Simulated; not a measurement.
The calculation used an electronic-structure code, DFT PBE, scalar-relativistic, plane waves, PAW. Settings: cutoff 420 eV, Γ-centred meshes spaced at most about 0.3 Å⁻¹, and about 0.25 Å⁻¹ or finer for metals (2π included), Gaussian smearing. No spin polarisation.

Each guess is relaxed in cell and atoms at zero pressure, on a coarse mesh first where it starts far from rest and then on a converged one. The steps can't lower the symmetry of the start, but it can rise. Energies are static (0 K, no zero-point motion).

Two unrelaxed guesses for Ti2AlN3:

A. (collinear spin from parallel moments)

```yaml
crystal:
  lattice:
    - [3.28216, 0.00000, 0.00000]
    - [-1.64108, 2.84243, 0.00000]
    - [0.00000, 0.00000, 8.03961]
  atoms:
    - { symbol: Ti, position: [0.00000, 0.00000, 0.00000] }
    - { symbol: Ti, position: [0.66667, 0.33333, 0.33333] }
    - { symbol: Al, position: [0.33333, 0.66667, 0.66667] }
    - { symbol: N, position: [0.33333, 0.66667, 0.91667] }
    - { symbol: N, position: [0.66667, 0.33333, 0.58333] }
    - { symbol: N, position: [0.00000, 0.00000, 0.25000] }
```

B. (collinear spin from parallel moments)

```yaml
crystal:
  lattice:
    - [5.00876, 0.00000, 0.00000]
    - [-2.50438, 4.33771, 0.00000]
    - [0.00000, 0.00000, 3.84455]
  atoms:
    - { symbol: Ti, position: [0.33333, 0.66667, 0.00000] }
    - { symbol: Ti, position: [0.66667, 0.33333, 0.00000] }
    - { symbol: Al, position: [0.00000, 0.00000, 0.00000] }
    - { symbol: N, position: [0.50000, 0.00000, 0.00000] }
    - { symbol: N, position: [0.00000, 0.50000, 0.00000] }
    - { symbol: N, position: [0.50000, 0.50000, 0.00000] }
```

Problem. Where do they end, and which end is lower?

Solution. A ends lower, by 1.35 eV/atom. A: P3m1 at 12.5 Å³/atom → P3m1 at 11.7 Å³/atom; B: P6/mmm at 13.9 Å³/atom → P6/mmm at 28.8 Å³/atom. Counting N atoms around Al and Ti (those within 1.25 times the shortest such distance or 1.15 times the sum of covalent radii, 1.27 where that leaves under three; the shortest distance is added where it exceeds 1.18 times the sum of covalent radii), the end of A has Ti 4, Al 4 and the end of B has Ti 3, Al 6 from 3.2 Å. End of A. Conventional cell: a = 3.191 Å, c = 7.955 Å. Around Ti on its first site lie 4 N at 1.99 Å; Al has 4 N at 1.93 Å; N on its first site has 1 Al at 1.93 Å and 3 Ti at 1.99 Å; 3 more sites not described. End of B. Conventional cell: a = 6.350 Å, c = 4.950 Å. Ti is surrounded by 3 N at 1.83 Å, 3 Ti at 3.67 Å and 3 Al at 3.67 Å; Al has 6 N at 3.18 Å and 6 Ti at 3.67 Å; N is surrounded by 2 Ti at 1.83 Å, 4 N at 3.18 Å and 2 Al at 3.18 Å.

Ends held by symmetry can be saddle points. Neither end is the lowest form computed: that has Ti and Al ordered on rock salt sites, space group P-3m1 (No. 164) and lies 190 meV/atom below the better end. No dispersion correction is applied, so the spacing and binding between layers, chains or molecules are poorly described (P6/mmm), and this can change margins and order among such cells. Some candidate types were left out of the draw beforehand, so a known form may be missing.
